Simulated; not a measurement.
## SmB₂: rattling a relaxed structure

It was reached by relaxing an invented guess, and it needn't be the stable form of this composition.

Level of theory: DFT PBE, scalar-relativistic, plane waves, PAW, and for the lanthanide a 4f-in-core norm-conserving potential. Cutoff 690 eV; k points 12×12×10 on the computed 3-atom cell (Γ-centred); Gaussian smearing, width 0.10 eV; no spin polarisation.

The cell below (3 atoms, space group Cmmm (No. 65)) is relaxed within its symmetry.

```
Sm B
1.0
     1.57581   -3.56686    0.00000
     1.57581    3.56686    0.00000
     0.00000    0.00000    3.77382
Sm B
1 2
Cartesian
  0.0000 0.0000 0.0000
  1.5758 1.5835 1.8869
  1.5758 -1.5835 1.8869
```

For the test a repeat of it with 6 atoms (edges 3.77, 3.90, 5.92 Å) was strained at random (σ = 1.5 % a component), the atoms were moved at random (σ = 0.05 Å), and all was relaxed again on a coarse 6×6×4 mesh (in the run’s order of axes) with 0.20 eV smearing, with no symmetry imposed.

Problem. Is the structure stable against such a distortion?

Solution. It returns, within 1 meV/atom of the unmoved cell on that mesh and with the same symmetry when read at 0.1 Å. No instability shows in this cell; modes of other wave vectors, which need another repeat, aren't tested.

The lanthanide is trivalent by construction, without f bands, f moments or other valences.

Wall-clock times, where recorded: PBE single point (6 atoms), 13 s; PBE cell relaxation (2 runs, 3 to 6 atoms), 2 to 4.4 min each. They ran on one thread of Arm Neoverse V1. Launch command: `dft run input.yaml --threads 1 --pin off --max-ram 2816MiB --backend cpu --events-out ev --progress --plain --runs-dir out`. Each time covers all that its run computed. The hosts were shared with other jobs. The program was a development build.
